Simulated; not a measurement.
The system is TiTe.

```xyz
2
Lattice="0.0000 3.3106 3.3106 3.3106 0.0000 3.3106 3.3106 3.3106 0.0000" Properties=species:S:1:pos:R:3 pbc="T T T"
Ti    0.0000    0.0000    0.0000
Te    1.6553    1.6553    1.6553
```

The cell comes from a database or a generator and needn't be the stable form of this composition.

Program: an electronic-structure code. Alike in all runs: task single point; potentials or basis all-electron LAPW, scalar-relativistic; cell as given; cutoff (eV) 219; basis error allowed 0.001 eV/atom.

Q: Order these runs on this cell by their band gap on the k mesh, lowest first.
A. level LDA+U; spin collinear, program default start; U Ti d U = 7 eV; k mesh 5 × 5 × 5; smearing gaussian 0.05 eV
B. level PBE+U; spin collinear, ferromagnetic start; U Ti d U = 6 eV; k mesh 5 × 5 × 5; smearing gaussian 0.05 eV
C. level PBE; spin off; k mesh 7 × 7 × 7; smearing fermi-dirac 0.05 eV

A: C (metal), A (2.47 eV), B (2.69 eV).

Caveats: U is the effective U less J, on atomic orbitals that reach past the spheres (some runs); spin-orbit coupling is left out, which moves the levels of the heavy elements (some runs); an odd mesh through Γ misses points on the zone boundary, where band edges often lie (some runs); the U is typed as a test and isn't derived for this compound (some runs).

Wall-clock times with 2 atoms in the input: PBE single point, 13 s on one thread of Arm Neoverse V1; LDA+U single point, 49 s on one thread of Arm Neoverse V2; PBE+U single point, 62 s on one thread of Arm Neoverse V2. The times give a sense of scale, and aren't a controlled comparison. The hosts were shared with other jobs. The program was a development build.
